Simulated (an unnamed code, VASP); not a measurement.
**Two plane-wave programs on HgSe**

INCAR

```
SYSTEM = HgSe
PREC = Accurate
ENCUT = 520
EDIFF = 1E-6
ISMEAR = 0
SIGMA = 0.05
LREAL = .False.
LASPH = .True.
NELM = 80
ALGO = Normal
ISIF = 2
LWAVE = .False.
LCHARG = .False.
GGA = PS
NBANDS = 16
```

Contents of KPOINTS:

```
Automatic mesh
0
Gamma
  6 6 6
  0 0 0
```

POSCAR

```
HgSe
1.0
    3.5121400527      0.0000000000      0.0000000000
    0.0000000000      3.5121400527      0.0000000000
    0.0000000000      0.0000000000      3.5121400527
Hg Se
1 1
Direct
    0.0000000000      0.0000000000      0.0000000000
    0.5000000000      0.5000000000      0.5000000000
```

Input for the unnamed code:

```yaml
crystal:
  lattice:
    - [3.5121400527, 0.0, 0.0]
    - [0.0, 3.5121400527, 0.0]
    - [0.0, 0.0, 3.5121400527]
  atoms:
    - { symbol: Hg, position: [0.0, 0.0, 0.0] }
    - { symbol: Se, position: [0.5, 0.5, 0.5] }
basis:
  ecutwfc: 420
kpoints:
  mp_grid: { grid: [6, 6, 6] }
hamiltonian:
  xc: pbesol
scf:
  occupations: { method: gaussian, width: 0.05 }
output:
  forces: true
  stress: true
  eigenvalues: true
```

Measurements of this composition are mostly on another form, of space group No. 216.

Alike in both runs: task single point; functional PBEsol; k mesh 6 × 6 × 6; occupations gaussian, width 0.05 eV; no spin polarisation.

|  | VASP | unnamed code |
| --- | --- | --- |
| version | VASP 6.6.1 | unnamed code |
| potentials or method | VASP PAW PBE potentials, release 64 (Hg, Se) | scalar-relativistic, plane waves, PAW |
| plane-wave cutoff (eV) | 520 | 420 |
| valence electrons in the cell | 18 | 36 |

VASP gave:

| Property | Result |
| --- | --- |
| gap on the k mesh at the Fermi level (eV) | none |
| pressure (GPa) | 0.6 |

**Question.** Estimate the unnamed code's values.

**Answer.** gap on the k mesh at the Fermi level (eV): none; pressure (GPa): 0.2.

A gap of «none» marks a metal or a gap that the smearing closes. The two sets of potentials don't hold the same shells in valence.

Caveats: the PAW data sets were made with another functional, which shifts forces and pressure a little (VASP). The runs have no spin-orbit coupling, so splittings on Hg are missing.

Cost of the runs:

- unnamed code: 2.3 s of wall time on 1 thread (processor not recorded), started by `dft run input.yaml --threads 1 --pin off --max-ram 1228MiB --backend cpu --events-out ev --progress --plain --runs-dir out`.

Each time is that of a single run on a host shared with other jobs, which can slow it. A time includes anything else that the run computed. The unnamed code was a development build. These times show the scale of the cost.
